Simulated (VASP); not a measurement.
# InP: two structures compared in the RPA: zincblende and rocksalt

InP, F-43m (no. 216), 2 atoms in the cell. PBE, RPA total energies; PAW potentials In_d_GW, P_GW (PBE set).

## Input

INCAR.step1:
```
SYSTEM = InP
ISMEAR = 0
SIGMA = 0.05
EDIFF = 1E-7
PREC = Accurate
LASPH = .True.
LREAL = .False.
LCHARG = .False.
ENCUT = 472
GGA = PE
IBRION = 2
NSW = 40
ISIF = 3
EDIFFG = -0.003
LWAVE = .False.
```

INCAR.step3:
```
SYSTEM = InP
ISMEAR = 0
SIGMA = 0.05
EDIFF = 1E-8
PREC = Accurate
LASPH = .True.
LREAL = .False.
LCHARG = .False.
ENCUT = 350
GGA = PE
LWAVE = .True.
ALGO = Normal
KPAR = 4
```

INCAR.step4:
```
SYSTEM = InP
ISMEAR = 0
SIGMA = 0.05
EDIFF = 1E-8
PREC = Accurate
LASPH = .True.
LREAL = .False.
LCHARG = .False.
ENCUT = 350
GGA = PE
ALGO = Eigenval
NELM = 1
LWAVE = .False.
PRECFOCK = Fast
LHFCALC = .True.
AEXX = 1.0
ALDAC = 0.0
AGGAC = 0.0
HFRCUT = -1
KPAR = 4
```

INCAR.step5:
```
SYSTEM = InP
ISMEAR = 0
SIGMA = 0.05
EDIFF = 1E-8
PREC = Accurate
LASPH = .True.
LREAL = .False.
LCHARG = .False.
ENCUT = 350
GGA = PE
ALGO = ACFDT
NOMEGA = 12
LWAVE = .False.
PRECFOCK = Fast
ESF_SPLINES = .True.
```

KPOINTS.step1:
```
k-points
0
Gamma
  10 10 10
```

KPOINTS.step3:
```
k-points
0
Gamma
  6 6 6
```

KPOINTS.step5:
```
k-points
0
Gamma
  4 4 4
```

KPOINTS.step6:
```
k-points
0
Gamma
  7 7 7
```

POSCAR.step1:
```
InP
1.0
    0.0000000000      2.9305000000      2.9305000000
    2.9305000000      0.0000000000      2.9305000000
    2.9305000000      2.9305000000      0.0000000000
In P
1 1
Direct
    0.0000000000      0.0000000000      0.0000000000
    0.2500000000      0.2500000000      0.2500000000
```

POSCAR.step2:
```
InP
1.0
    0.0000000000      2.7540242277      2.7540242277
    2.7540242277      0.0000000000      2.7540242277
    2.7540242277      2.7540242277      0.0000000000
In P
1 1
Direct
    0.0000000000      0.0000000000      0.0000000000
    0.5000000000      0.5000000000      0.5000000000
```

Commands (each step's output is kept before the next begins):
```
cat potpaw_PBE.64/In_d_GW/POTCAR potpaw_PBE.64/P_GW/POTCAR > POTCAR
cp INCAR.step1 INCAR
cp KPOINTS.step1 KPOINTS
cp POSCAR.step1 POSCAR
mpirun -np 4 vasp_std > vasp.out
cp CONTCAR CONTCAR.first
rm WAVECAR CHG
cp POSCAR.step2 POSCAR
mpirun -np 4 vasp_std > vasp.out
cp CONTCAR CONTCAR.second
rm WAVECAR CHG
cp CONTCAR.first POSCAR
cp INCAR.step3 INCAR
cp KPOINTS.step3 KPOINTS
mpirun -np 4 vasp_std > vasp.out
cp CONTCAR.first POSCAR
cp INCAR.step4 INCAR
mpirun -np 4 vasp_std > vasp.out
rm WAVECAR CHG
cp CONTCAR.first POSCAR
cp INCAR.step5 INCAR
cp KPOINTS.step5 KPOINTS
mpirun -np 4 vasp_std > vasp.out
rm WAVECAR CHG
cp CONTCAR.second POSCAR
cp INCAR.step3 INCAR
cp KPOINTS.step6 KPOINTS
mpirun -np 4 vasp_std > vasp.out
cp CONTCAR.second POSCAR
cp INCAR.step4 INCAR
mpirun -np 4 vasp_std > vasp.out
rm WAVECAR CHG
cp CONTCAR.second POSCAR
cp INCAR.step5 INCAR
cp KPOINTS.step5 KPOINTS
mpirun -np 4 vasp_std > vasp.out
```

## Result

- RPA energy difference (meV/atom): 384.7

Energy of rocksalt less zincblende, each relaxed in PBE:

| Method | meV/atom |
|---|---|
| PBE | 235.6 |
| Exact exchange, no correlation | 910.1 |
| RPA | 384.7 |

Limits: The denser form may be a metal, while mesh and exchange kernel are set for an insulator.

VASP 6.6.1 took 1687 s on 4 cores (Intel Xeon Platinum 8259CL @ 2.50GHz (Skylake/Cascade Lake)), a shared host.
